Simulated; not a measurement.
An ordered 4-atom cell of AlGaN2 on the wurtzite lattice (P3m1), relaxed with r2SCAN, was run in a plane-wave code under altered settings. All numbers are computed, without spin polarisation but where a row says otherwise.

```
Al Ga N
1.0
     3.14343    0.00000    0.00000
    -1.57171    2.72229    0.00000
     0.00000    0.00000    5.09298
Al Ga N
1 1 2
Cartesian
  0.0000 1.8149 -0.0139
  1.5717 0.9074 2.5428
  0.0000 1.8149 1.8795
  1.5717 0.9074 4.5043
```

The base run's other keys:
```yaml
kpoints:
  mp_grid: { grid: [6, 6, 4] }
hamiltonian:
  xc: pbesol
scf:
  occupations: { method: fixed }
  n_extra_bands: 5
```

It takes 7 iterations with 845 plane waves at 420 eV and 24 k points, and leaves a mean stress of +0.53 GPa. The gap over this mesh is 2.834 eV. It ran on 4 threads of Arm Neoverse N1 (shared host).

Outcomes, with energy and stress as changes against the base:
```csv
setting,outcome,ΔF (meV/atom),Δ mean stress (GPa),gap on the mesh (eV),iterations,wall time
scf.occupations: methfessel_paxton 0.2,converged,0.0,0.00,2.834,7,1.4 s
"kpoints.mp_grid.grid: [3, 3, 3]",converged,+63,+0.25,2.790,7,0.87 s
"kpoints.mp_grid.grid: [8, 8, 1]",converged,-89,-0.72,2.844,7,0.95 s
scf.occupations: cold 0.001,converged,0.0,0.00,2.834,7,1.5 s
hamiltonian.dispersion: d3bj,converged,-224,-3.34,2.834,7,1.3 s
hamiltonian.xc: lda,converged,–,-5.17,2.909,7,1.3 s
scf.mixing.ndim: 1,converged,0.0,0.00,2.834,18,1.8 s
basis.ecutwfc: 200,"converged, warned",+3918,+11.59,2.151,9,0.88 s
scf.occupations: methfessel_paxton 0.05,converged,0.0,0.00,2.834,7,1.4 s
scf.occupations: fermi_dirac 0.05,converged,0.0,0.00,2.834,7,1.4 s
hamiltonian.dispersion: d4,converged,-202,-2.92,2.834,7,1.5 s
scf.occupations: cold 0.2,converged,0.0,0.00,2.834,7,1.4 s
basis.xc_grid: 3,converged,0.0,0.00,2.834,7,1.4 s
hamiltonian.xc: b3pw,refused,–,–,–,–,0.03 s
```
A dash marks a value that wasn't obtained or can't be compared. Stress is positive in compression. The base took 1.3 s.

- hamiltonian.dispersion: d3bj. The free energy moves by -224 meV an atom, the mean stress by -3.34 GPa and the gap on the mesh by 0.000 eV (to 2.834). A pairwise correction adds to energy, forces and stress and leaves the bands alone.
- hamiltonian.xc: lda. The mean stress moves by -5.17 GPa and the gap on the mesh by +0.076 eV (to 2.909). It's another functional on the same cell, so totals aren't comparable.
- basis.ecutwfc: 200. 287 plane waves in place of 845. The free energy moves by +3918 meV an atom, the mean stress by +11.59 GPa and the gap on the mesh by -0.683 eV (to 2.151). The basis is too small: these are errors of the cutoff. Warned: cutoff below recommended.
- hamiltonian.dispersion: d4. The free energy moves by -202 meV an atom, the mean stress by -2.92 GPa and the gap on the mesh by 0.000 eV (to 2.834). A pairwise correction adds to energy, forces and stress and leaves the bands alone.
- hamiltonian.xc: b3pw. The program doesn't start. Error: YAML parse error: line 14 column 7: hamiltonian.xc: unknown variant `b3pw`, expected one of […]

Within 1 meV an atom, 0.1 GPa and 0.005 eV of the base stay: scf.occupations: methfessel_paxton 0.2; scf.occupations: cold 0.001; scf.mixing.ndim: 1; scf.occupations: methfessel_paxton 0.05; scf.occupations: fermi_dirac 0.05; scf.occupations: cold 0.2; basis.xc_grid: 3.
